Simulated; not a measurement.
**Settings compared: AlAgSe2**

Run with:

```bash
dft run input.yaml --threads 1 --pin off --max-ram 2560MiB --backend cpu --events-out ev --progress --plain --runs-dir out
```

Input:

```yaml
crystal:
  lattice:
    - [0.0, 5.969099, 0.0]
    - [5.969099, 0.0, 0.0]
    - [2.98455, 2.98455, -5.607881]
  atoms:
    - { symbol: Al, position: [0.5, 0.5, 0.0] }
    - { symbol: Al, position: [0.25, 0.75, 0.5] }
    - { symbol: Ag, position: [0.0, 0.0, 0.0] }
    - { symbol: Ag, position: [0.75, 0.25, 0.5] }
    - { symbol: Se, position: [0.375, 0.385, 0.75] }
    - { symbol: Se, position: [0.615, 0.125, 0.25] }
    - { symbol: Se, position: [0.875, 0.865, 0.75] }
    - { symbol: Se, position: [0.135, 0.625, 0.25] }
  symmetry: { tolerance: 0.0003 }
kpoints:
  mp_grid: { grid: [4, 4, 4], shift: [0, 0, 0] }
magnetization:
  spin_polarized: false
scf:
  occupations: { method: fermi_dirac }
hamiltonian:
  pseudopotentials: { kind: paw }
  xc: pbe
basis:
  ecutwfc: 420
output:
  forces: true
  stress: true
  eigenvalues: true
```

Origin of the cell: a known structure type with other elements, at an estimated volume, so it need not be a known compound.

The smearing width isn't typed, so it takes its default of 0.1 eV.

Output of this run (shortened):

```
SCF iter   1: F=—  HF=-38137.006545 eV  Δρ=6.57e-4  dr2=8.30e-4  defer=1
SCF iter   2: F=—  HF=-38137.011997 eV  Δρ=3.54e-4  dr2=1.86e-4  defer=2
SCF iter   3: F=—  HF=-38137.012138 eV  Δρ=1.60e-4  dr2=3.75e-5
SCF iter   4: F=—  HF=-38137.012202 eV  Δρ=3.51e-5  dr2=2.34e-6
SCF iter   5: F=—  HF=-38137.012205 eV  Δρ=1.63e-5  dr2=6.34e-7
SCF iter   6: F=—  HF=-38137.012206 eV  Δρ=6.16e-6  dr2=1.00e-7
SCF iter   7: F=-38137.012206 eV  HF=-38137.012206 eV  Δρ=2.73e-6  dr2=2.28e-8
SCF 1 converged in 7 iterations: F = -38137.012206 eV  dr2 = 2.28e-8
SCF converged after 7 iterations
Free energy (F): -38137.012206 eV
Harris-Foulkes:  -38137.012206 eV  (|F-HF|=9.71e-9)
Internal energy: -38137.010194 eV  (E = F + TS)
E sigma→0 (E₀):  -38137.011200 eV
Entropy (-TS):   -0.002012 eV (-0.251 meV/atom)
Fermi energy:    7.656327 eV
--- Per-component energies (eV) ---
  E_band       = -2369.279898
  E_kinetic    = 1574.361712
  E_local      = -18179.532782  (includes V_loc(G=0)·N_el)
  E_nonlocal   = -2200.172427
  E_hartree    = 8656.401944
  E_xc         = -864.127697
  E_vxc        = -918.000071  (∫ρ·V_xc dr)
  E_paw        = -16386.690745  (= ΣΔE_a)
  E_vpaw       = 41.256470  (= ΣTr[D̂ρ^β])
  E_aug_tail   = -0.001688  (compensation charges beyond the density's cutoff)
  E_ewald      = -10737.248511
  E_smearing   = -0.002012  (= −TS)
  Σ components = -38137.012206   (vs F -38137.012206, Δ=0.00e0)
--- Forces (eV/Å), atoms counted from 1 ---
  atom   1  Al     0.000000    -0.000000     0.000000
  atom   2  Al     0.000000    -0.000000     0.000000
  atom   3  Ag     0.000000    -0.000000     0.000000
  atom   4  Ag     0.000000    -0.000000     0.000000
  atom   5  Se     1.227925    -0.000000     0.000000
  atom   6  Se     0.000000    -1.227925    -0.000000
  atom   7  Se    -1.227925     0.000000    -0.000000
  atom   8  Se    -0.000000     1.227925     0.000000
  max |Σ_I F_I| component: 2.22e-16 eV/Å
--- Stress (GPa, compression-positive) ---
        0.154448       0.000000      -0.000000
        0.000000       0.154448      -0.000000
       -0.000000      -0.000000       0.559091
  P = ⅓ Tr σ = 0.2893 GPa (2.893 kbar)
```

The same input was run again with these changes:

1. `basis.ecutwfc` 420 → "250 eV"; `scf.eigensolver.kind` default → davidson; `hamiltonian.pseudopotentials` { kind: paw } → { kind: paw, source: jth }
2. `scf.occupations.method` fermi_dirac → tetrahedron; `scf.lower_state_search` default → "off"; `hamiltonian.xc` pbe → pbesol
3. `scf.mixing.algorithm` default → msr1; `scf.mixing.beta` default → 0.9; `scf.mixing.ndim` default → 8
4. `kpoints.mp_grid.kspacing` default → 0.3; `scf.max_iter` default → 60

| run | end | SCF iterations | P (GPa) | max force component (eV/Å) | moment (μB) | ΔE(σ→0) (meV/atom) |
| --- | --- | --- | --- | --- | --- | --- |
| base | converged | 7 | 0.29 | 1.228 | – | 0 |
| 1 | converged | 8 | 0.47 | 1.252 | – | – |
| 2 | converged | 7 | -2.42 | 1.024 | – | – |
| 3 | converged | 6 | 0.29 | 1.228 | – | 0.00 |
| 4 | input refused | 0 | – | – | – | – |

Energies are compared only where functional, datasets, charge and starting cell are the same.

Not properties of the system: run 1 (too coarse or loose: `basis.ecutwfc` = "250 eV").

Run 1: the cutoff lies below the datasets' advice.
Run 2: forces and stress under tetrahedra may miss the slope of the energy.

The base run took 13 s on 1 thread of Arm Neoverse V1, with other jobs on the host, peak memory 0.45 GiB, from the program's own first density.
